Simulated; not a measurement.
Migration: Ag started in the widest void in zincblende GaP, 65 atoms, charge 0

Method: DFT, PBEsol, PAW, plane waves.

Command:

```sh
dft run in.yaml --threads 8 --pin off --max-ram 118750MiB --runs-dir r --events-out ev --progress --plain --backend cuda --devices 0, --max-vram 170GiB
```

The input less its lattice and atoms (starting moments on atoms near the defect: 1 μB in all):

```yaml
crystal:
  symmetry: { detect: false }
kpoints:
  mp_grid: { grid: [1, 1, 1], shift: [0.25, 0.25, 0.25] }
hamiltonian:
  xc: pbesol
magnetization:
  spin_polarized: true
scf:
  occupations: { method: fermi_dirac, width: 0.01 }
neb:
  images: 5
  f_tol: 0.06
  max_iterations: 90
  relax_end_points: true
```

First end, relaxed:

```xyz
65
Lattice="10.8770 0.0000 0.0000 0.0000 10.8770 0.0000 0.0000 0.0000 10.8770" Properties=species:S:1:pos:R:3 pbc="T T T"
Ga    0.0048   10.8768   10.8738
Ga   10.8569   10.8520    5.4184
Ga   10.8565    5.4215   10.8487
Ga   10.8738    5.4433    5.4407
Ga    5.4260   10.8513   10.8485
Ga    5.4480   10.8691    5.4405
Ga    5.4483    5.4432   10.8661
Ga    5.5479    5.5436    5.5419
Ga    2.7182    2.7135   10.8611
Ga    2.6141    2.6098    5.5374
Ga    2.7341    8.1843   10.8490
Ga    2.7176    8.1748    5.4392
Ga    8.1899    2.7293   10.8489
Ga    8.1798    2.7124    5.4391
Ga    8.1620    8.1570   10.8740
Ga    8.1878    8.1823    5.4195
Ga    2.7186   10.8646    2.7107
Ga    2.7338   10.8526    8.1809
Ga    2.6128    5.5417    2.6053
Ga    2.7177    5.4424    8.1717
Ga    8.1885   10.8521    2.7260
Ga    8.1617    0.0001    8.1540
Ga    8.1790    5.4423    2.7101
Ga    8.1868    5.4232    8.1792
Ga   10.8689    2.7135    2.7104
Ga   10.8578    2.7293    8.1806
Ga   10.8576    8.1843    2.7260
Ga    0.0047    8.1570    8.1536
Ga    5.5476    2.6079    2.6050
Ga    5.4472    2.7126    8.1717
Ga    5.4471    8.1746    2.7098
Ga    5.4283    8.1820    8.1790
P     1.3638    1.3590    1.3558
P     1.2946    1.2896    6.8711
P     1.2938    6.8752    1.2854
P     1.3664    6.7980    6.7949
P     6.8804    1.2885    1.2850
P     6.8028    1.3617    6.7949
P     6.8028    6.7980    1.3586
P     6.8761    6.8710    6.8673
P     4.0795    4.0743    1.3296
P     4.0831    4.0784    6.8340
P     4.0834    9.5191    1.3548
P     4.0824    9.5180    6.7998
P     9.5236    4.0790    1.3548
P     9.5229    4.0777    6.7998
P     9.5204    9.5154    1.3507
P     9.5230    9.5185    6.8024
P     4.0800    1.3332    4.0714
P     4.0835    1.3576    9.5158
P     4.0831    6.8371    4.0754
P     4.0828    6.8028    9.5150
P     9.5237    1.3575    4.0754
P     9.5209    1.3538    9.5120
P     9.5233    6.8027    4.0744
P     9.5230    6.8055    9.5150
P     1.3374    4.0747    4.0713
P     1.3625    4.0789    9.5160
P     1.3626    9.5192    4.0757
P     1.3585    9.5156    9.5122
P     6.8418    4.0783    4.0757
P     6.8076    4.0776    9.5152
P     6.8074    9.5181    4.0746
P     6.8105    9.5182    9.5151
Ag    4.0889    4.0836    4.0768
```

The last end differs by the jump below and was relaxed too.

Atom 65 (Ag) jumps. The converged band:

```
image  path length (Å)  energy (eV)  x of the mover (Å)  y (Å)  z (Å)
    0             0.00        0.000               4.089  4.084  4.077
    1             0.45        0.058               3.914  3.909  3.905
    2             0.89        0.217               3.687  3.682  3.678
    3             1.34        0.337               3.450  3.445  3.441
    4             1.83        0.210               3.179  3.174  3.171
    5             2.31       -0.038               2.920  2.915  2.911
    6             2.80       -0.144               2.723  2.718  2.716
```

Highest image (3):

```
Ga P Ag
1.0
    10.87698    0.00000    0.00000
     0.00000   10.87698    0.00000
     0.00000    0.00000   10.87698
Ga P Ag
32 32 1
Direct
  0.00401 0.00356 0.00326
  0.99610 0.99565 0.49650
  0.99610 0.49679 0.99536
  0.99491 0.50748 0.50718
  0.49724 0.99565 0.99536
  0.50793 0.99446 0.50718
  0.50794 0.50748 0.99417
  0.49630 0.49585 0.49555
  0.25214 0.25169 0.99748
  0.24283 0.24239 0.51803
  0.25082 0.75164 0.99697
  0.25066 0.75186 0.50015
  0.75209 0.25037 0.99697
  0.75231 0.25021 0.50015
  0.75194 0.75149 0.99922
  0.74900 0.74855 0.49953
  0.25214 0.99779 0.25139
  0.25082 0.99726 0.75135
  0.24282 0.51835 0.24210
  0.25066 0.50044 0.75157
  0.75209 0.99726 0.25008
  0.75194 0.99951 0.75119
  0.75231 0.50044 0.24991
  0.74899 0.49983 0.74825
  0.99824 0.25169 0.25139
  0.99771 0.25037 0.75135
  0.99771 0.75164 0.25008
  0.99996 0.75149 0.75119
  0.51880 0.24237 0.24210
  0.50089 0.25021 0.75157
  0.50089 0.75186 0.24991
  0.50028 0.74855 0.74825
  0.13005 0.12960 0.12931
  0.11690 0.11645 0.62938
  0.11689 0.62968 0.11614
  0.12714 0.62802 0.62772
  0.63014 0.11644 0.11614
  0.62847 0.12669 0.62772
  0.62847 0.62802 0.12640
  0.62215 0.62170 0.62140
  0.38176 0.38131 0.11133
  0.37418 0.37373 0.62781
  0.37453 0.87343 0.12438
  0.37595 0.87419 0.62645
  0.87388 0.37408 0.12438
  0.87464 0.37550 0.62645
  0.87705 0.87659 0.12361
  0.87351 0.87306 0.62503
  0.38175 0.11164 0.38103
  0.37453 0.12468 0.87313
  0.37418 0.62811 0.37344
  0.37595 0.62675 0.87389
  0.87388 0.12468 0.37379
  0.87705 0.12391 0.87630
  0.87464 0.62676 0.37520
  0.87351 0.62532 0.87276
  0.11209 0.38130 0.38103
  0.12513 0.37408 0.87313
  0.12513 0.87343 0.37379
  0.12436 0.87659 0.87630
  0.62856 0.37373 0.37344
  0.62720 0.37550 0.87389
  0.62720 0.87419 0.37521
  0.62577 0.87306 0.87276
  0.31715 0.31669 0.31634
```

Question: What are the barriers forward and back?

Answer: 0.337 eV forward and 0.481 eV back, at the single k point (¼, ¼, ¼) without its symmetry partners. The two differ because the ends are different sites or relaxed into different distortions; from the lower end the barrier is the larger one. The one k point singles out an axis, so the ends can be distorted along it and jumps that symmetry makes equal can differ. The highest image climbed; that it is a first-order saddle isn't proved.

Time: 42 s of wall time on one NVIDIA GB200 with 8 processor threads, on a host shared with other runs; peak host memory 3.5 GiB.
